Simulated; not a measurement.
Theory: DFT PBE, scalar-relativistic, plane waves, PAW. All cells share a 420 eV cutoff and Γ-centred k meshes spaced about 0.3 Å⁻¹ or finer (0.25 for metals, 2π included). Collinear spin where magnetic atoms keep a moment.

All energies are static (0 K, no zero-point motion).

Two relaxed structures of Fe₂PbO:

A. (ferromagnetic moments up to 2.9 μB)

Space group P4/nmm:1 (No. 129). a = 3.980 Å, b = 3.980 Å, c = 8.065 Å, α = 90.00°, β = 90.00°, γ = 90.00°
```json
{"atom": "Fe", "site": "2a", "symmetry": "-4m2", "x": "0.0000", "y": "0.0000", "z": "0.0000"}
{"atom": "Fe", "site": "2c", "symmetry": "4mm", "x": "0.0000", "y": "0.5000", "z": "0.7352"}
{"atom": "Pb", "site": "2c", "symmetry": "4mm", "x": "0.0000", "y": "0.5000", "z": "0.3654"}
{"atom": "O", "site": "2c", "symmetry": "4mm", "x": "0.0000", "y": "0.5000", "z": "0.9791"}
```

B. (ferromagnetic moments up to 2.6 μB)

Space group I4/mmm (No. 139). a = 3.657 Å, b = 3.657 Å, c = 9.240 Å, α = 90.00°, β = 90.00°, γ = 90.00°
```
atom  site  symmetry       x       y       z
  Fe    4e       4mm  0.0000  0.0000  0.2079
  Pb    2b     4/mmm  0.5000  0.5000  0.0000
   O    2a     4/mmm  0.0000  0.0000  0.0000
```

Task: Which form is favoured at zero pressure, and by what margin per atom?

Result: They are level within the accuracy (3 meV/atom apart, with A the lower in these runs). A has space group P4/nmm (No. 129), 16.0 Å³/atom and no gap on its mesh; B has space group I4/mmm (No. 139), 15.4 Å³/atom and no gap. Counting Fe or Pb atoms around O (for each partner element, those within 1.25 times its shortest distance or 1.15 times the sum of covalent radii, where it is the nearest in units of that sum or under 1.3; a plus sign parts groups by distance over the sum of covalent radii), A has O 5 and B has O 2+4. In A, around Fe on a site of symmetry -4m2 lie 4 O at 2.00 Å and 8 Fe at 2.81–2.92 Å; Pb is surrounded by 5 Fe at 2.93–2.98 Å and 1 O at 3.12 Å; around O lie 5 Fe at 1.97–2.00 Å, 4 O at 2.83 Å and 1 Pb at 3.12 Å; 1 more site not described. In B, Fe has 1 O at 1.92 Å, 1 Pb at 2.70 Å and 4 Fe at 2.70 Å; around Pb lie 4 O at 2.59 Å and 2 Fe at 2.70 Å; around O lie 2 Fe at 1.92 Å and 4 Pb at 2.59 Å. Both come from trial cells of a structure search, whose lowest cell (P4/mmm, 16.1 Å³/atom) lies 134 meV/atom below the lower of the two.

For metals, differences of a few meV/atom aren't resolved. Spin–orbit coupling, which can matter for Pb, is left out. No Hubbard U is applied to the 3d shell of Fe. The magnetic state reached may not be the lowest. Cells relaxed within their symmetry can be saddle points. Some candidate types were left out of the draw beforehand, so a known form may be missing.

Cost: 3 of the runs behind this (PBE cell relaxation; inputs of 4 to 8 atoms) needed 59 s to 3 min of wall time each, on one thread of AMD EPYC 9R45 (Zen 5). Launch command: `dft run input.yaml --threads 1 --pin off --max-ram 2560MiB --backend cpu --events-out ev --progress --plain --runs-dir out`. The hosts were shared, so the times are rough. The program was a development build.
